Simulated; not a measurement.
An ordered 4-atom cell of NaAgBr2 on the rocksalt lattice (R-3m), relaxed with r2SCAN in a plane-wave code. The symmetry is R-3m (No. 166, trigonal); conventional cell a = 4.177 Å, c = 20.069 Å, 25.27 Å³ an atom. Na is surrounded by 6 Br at 2.96 Å; Ag is surrounded by 6 Br at 2.91 Å; Br is surrounded by 3 Ag at 2.91 Å and 3 Na at 2.96 Å.

The axes x, y and z are those of this cell:
```
Na Ag Br
1.0
     2.08836    1.20572    6.68969
    -2.08836    1.20572    6.68969
     0.00000   -2.41143    6.68969
Na Ag Br
1 1 2
Direct
  0.00000 0.00000 0.00000
  0.50000 0.50000 0.50000
  0.24752 0.24752 0.24752
  0.75248 0.75248 0.75248
```

Unstrained: The PBE gap is indirect, 2.158 eV (T to Γ), below the direct gap of 2.269 eV at Γ. r2SCAN gives an indirect gap of 2.807 eV, from T to Γ; the least direct gap is 2.917 eV at Γ. Meshes: PBE 8×8×8, r2SCAN 8×8×8. Strains are changes of length per length, and xy shears are angles. After each strain the atoms were relaxed again with r2SCAN within the symmetry that the strain leaves, so tilts or polar shifts that break it weren't tested; points keep the names that they have in the unstrained zone. No spin polarisation and no zero-point or thermal motion; the cell was built from a prototype and may be hypothetical.

Question: Apply xy shear, engineering strain (angle) -4.88 %. How far does the gap move, against the unstrained cell?

Answer: PBE: the gap goes from 2.158 to 2.089 eV (-0.069 eV). r2SCAN: the gap goes from 2.807 to 2.732 eV (-0.075 eV). The r2SCAN energy rises by 2.1 meV an atom.

The runs are scalar-relativistic, without spin-orbit coupling.

Wall times with 4 atoms in the input: PBE single point, 8.4 s on 4 threads; PBE band structure, 17 s on 2 threads; r2SCAN single point (2 runs), 22 to 33 s each on 2 to 4 threads; PBE relaxation, 78 s on 2 threads; r2SCAN relaxation, 79 s on 2 threads. They ran on Intel Xeon at 2.5 GHz (Skylake/Cascade Lake), where recorded. Each time covers all that its run computed. Some hosts were shared with other jobs. The program was a development build.
